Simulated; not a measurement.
**Al$_{3}$GaN$_{4}$: phonons across the zone**

Level of theory: DFT PBE, scalar-relativistic, plane waves, PAW. Cutoff 420 eV, 8×8×4 k-points (Γ-centred), fixed occupations. No spin polarisation. Phonons by linear response, acoustic sum rule imposed.

Equilibrium structure at this level:
```
Al Ga N
1.0
     3.14189    0.00000    0.00000
     0.00000    3.14189    0.00000
     0.00000    0.00000    8.86080
Al Ga N
3 1 4
Direct
  0.50000 0.50000 0.25418
  0.00000 0.00000 0.50000
  0.50000 0.50000 0.74582
  0.00000 0.00000 0.00000
  0.50000 0.00000 0.13280
  0.00000 0.50000 0.37697
  0.50000 0.00000 0.62303
  0.00000 0.50000 0.86720
```

The cell was found from a structure generator's guess, not taken from experiment. The q mesh is coarse, so values between its points are rough.

Force constants from linear response on a 2×2×1 q mesh.

Task: Is the structure dynamically stable on this mesh?

Result: Yes, on this mesh: no mode is imaginary.

Task: Give the frequencies (cm⁻¹; i marks imaginary ones) at the irreducible q points, in fractions of the reciprocal vectors, the Γ row without the LO field.

Result:
```tsv
q	star	frequencies
0.000 0.000 0.000	1	0 0 0 181 181 235 235 271 308 308 341 506 557 557 611 632 632 636 636 649 649 683 765 797
0.000 -0.500 0.000	2	141 169 194 218 237 238 295 317 365 433 514 526 542 600 613 619 623 637 643 647 687 700 719 729
-0.500 -0.500 0.000	1	197 238 238 328 346 357 369 369 454 454 544 544 601 615 625 625 631 631 631 646 677 680 691 693
```

Timing: the PBE phonon run behind this took 1.9 min of wall time on 4 threads of AMD EPYC 9R45 (Zen 5), with a peak memory of 1.7 GiB. The command was `dft run input.yaml --threads 4 --pin off --max-ram 8192MiB --backend cpu --events-out ev --progress --plain --runs-dir out`. The host was shared with other jobs. The program was a development build.
